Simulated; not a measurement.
Theory: DFT PBE, scalar-relativistic, plane waves, PAW. All cells share a 420 eV cutoff and Γ-centred k meshes spaced at most about 0.3 Å⁻¹ (about 0.25 or finer for metals, 2π included). Spin is collinear.

All energies are static (0 K, no zero-point motion).

Compare these two cells of V3MoSe8, each relaxed at this level.

A. (parallel moments up to 0.6 μB)

```xyz
12
Lattice="3.3347 0.0000 0.0000 -1.6673 2.8879 0.0000 0.0000 0.0000 28.2620" Properties=species:S:1:pos:R:3 pbc="T T T"
V     0.0000    0.0000   21.2274
V     0.0000    0.0000    0.0000
V     0.0000    0.0000    7.0346
Mo    0.0000    0.0000   14.1310
Se    0.0000    1.9253   22.8062
Se    0.0000    1.9253    1.5794
Se    0.0000    1.9253    8.6142
Se    0.0000    1.9253   15.8256
Se    1.6673    0.9626   26.6826
Se    1.6673    0.9626    5.4558
Se    1.6673    0.9626   12.4364
Se    1.6673    0.9626   19.6478
```

B. (opposed moments near 0.9 μB on the magnetic atoms, averaged by element; signs in the order of the file + − − 0 0 0 0 0 0 0 0 0)

```xyz
12
Lattice="3.3349 0.0000 0.0000 -1.6675 2.8881 0.0000 0.0000 0.0000 29.6109" Properties=species:S:1:pos:R:3 pbc="T T T"
V     0.0000    0.0000   14.8054
V     0.0000    0.0000    7.5099
V     0.0000    0.0000   22.1010
Mo    0.0000    0.0000    0.0000
Se    0.0000    1.9254    1.6639
Se    0.0000    1.9254   16.4048
Se    1.6675    0.9627    5.9101
Se    1.6675    0.9627   20.5019
Se    1.6675    0.9627    9.1090
Se    1.6675    0.9627   23.7008
Se    0.0000    1.9254   27.9470
Se    0.0000    1.9254   13.2060
```

Problem. Which form is favoured at zero pressure, and by what margin per atom?

Solution. B is lower, by 71 meV/atom. A has space group P-3m1 (No. 164), 22.7 Å³/atom and no gap on its mesh; B has space group P-6m2 (No. 187), 23.8 Å³/atom and a gap of 0.05 eV. Counting Se atoms around Mo and V (those within 1.25 times the shortest such distance or 1.15 times the sum of covalent radii, 1.27 where that leaves under three), A and B both have V 6, Mo 6. Their magnetic states differ too, which can make part of the margin. Both come from invented guesses. Shaken at random and relaxed again, A came back.

Weakly bound directions are ill-defined at this level, which has no dispersion term (P-3m1, P-6m2), and this can change margins and order among such cells. No Hubbard U is applied to the 3d shell of V. Another magnetic order may lie lower. Cells without such a test can be saddle points.
